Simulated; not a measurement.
# ZrO2 (CdI2 type): a single-point run

Wanted: a converged single-point run for ZrO2 (CdI2 type), and a check of what comes out. The structure is shown as the input types it.

Method: DFT, PBE, all-electron LAPW, scalar-relativistic.

2 further runs of the same task are left out: 1 that didn't finish, 1 set aside as unsound or not needed.

### Step 1. The system as given

Symmetry: P-3m1, No. 164, trigonal system. The conventional cell has a = 3.277 Å, b = 3.277 Å, c = 5.598 Å, α = 90.00°, β = 90.00°, γ = 120.00°. Zr (site symmetry -3m) is surrounded by 6 O at 2.12 Å. O (site symmetry 3m) has 3 Zr at 2.12 Å as nearest neighbours.

Coordinates:

```
Zr O
1.0
     3.27696    0.00000    0.00000
    -1.63848    2.83793    0.00000
     0.00000    0.00000    5.59774
Zr O
1 2
Direct
  0.00000 0.00000 0.00000
  0.33333 0.66667 0.17219
  0.66667 0.33333 0.82781
```

### Step 2. The run

input.yaml reads:

```yaml
crystal:
  lattice:
    - [3.2769601303, 0.0, 0.0]
    - [-1.6384800652, 2.83793072, 0.0]
    - [0.0, 0.0, 5.5977425721]
  atoms:
    - { symbol: Zr, position: [0.0, 0.0, 0.0] }
    - { symbol: O, position: [0.3333333333, 0.6666666667, 0.1721948386] }
    - { symbol: O, position: [0.6666666667, 0.3333333333, 0.8278051614] }
kpoints:
  mp_grid: { grid: [13, 13, 7] }
scf:
  occupations: { method: fermi_dirac, width: 0.28 }
  max_iter: 50
hamiltonian:
  xc: pbe
  pseudopotentials: { kind: all_electron, lapw: { basis_error: 0.001 } }
output:
  forces: true
  stress: true
  eigenvalues: true
accuracy: 2.5
```

Started as:

```console
> dft run input.yaml --threads 1 --pin off --max-ram 4096MiB --backend cpu --events-out ev --progress --plain --runs-dir out
```

What happens when this is run?

Nothing was computed: the input was turned down at the start. The line that matters: «line 22 column 1: unknown variant `2.5`, expected one of low, medium, high»

The suspect setting: accuracy is 2.5. A value is not one that its key takes.

The cure: delete accuracy (the default then holds).
